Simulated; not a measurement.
Computed with DFT PBE, scalar-relativistic, plane waves, PAW. All cells share a 420 eV cutoff and Γ-centred k meshes spaced at most about 0.3 Å⁻¹ (about 0.25 or finer for metals, 2π included). No spin polarisation.

These are static total energies at zero pressure.

Question: Which of these relaxed structures of TePtSe₃ is the lowest in energy?
A.

Space group P4/mmm (No. 123). a = 3.815 Å, b = 3.815 Å, c = 9.610 Å, α = 90.00°, β = 90.00°, γ = 90.00°
```
atom  site  symmetry       x       y       z
  Te    1b     4/mmm  0.0000  0.0000  0.5000
  Pt    1a     4/mmm  0.0000  0.0000  0.0000
  Se    1d     4/mmm  0.5000  0.5000  0.5000
  Se    2h       4mm  0.5000  0.5000  0.8805
```

B.

Space group P4mm (No. 99). a = 4.952 Å, b = 4.952 Å, c = 6.600 Å, α = 90.00°, β = 90.00°, γ = 90.00°
```
atom  site  symmetry       x       y       z
  Te    1a       4mm  0.0000  0.0000  0.8771
  Pt    1b       4mm  0.5000  0.5000  0.1673
  Se    1a       4mm  0.0000  0.0000  0.5116
  Se    2c      2mm. 0.0000  0.5000  0.1009
```

Answer: B. The other, A, lies 228 meV/atom higher. Counting Se atoms around Pt and Te (those within 1.25 times the shortest such distance or 1.15 times the sum of covalent radii; a plus sign parts nearer from farther groups): B has Te 1+4, Pt 4; A has Te 4, Pt 8. A holds Se–Se pairs (shortest 2.30 Å); in B the shortest Se–Se distance is 3.50 Å. Both come from invented guesses. Even the lowest of the cells shown lies +0.21 eV/atom against the elements.

No dispersion correction is applied, so the spacing and binding between layers, chains or molecules are poorly described (P4mm, P4/mmm), and this can change margins and order among such cells. These runs have no spin–orbit coupling, which can matter for Pt and Te. Cells relaxed within their symmetry can be saddle points. Some structure types and database cells were kept out of the candidates from the start, so a known form may be missing.
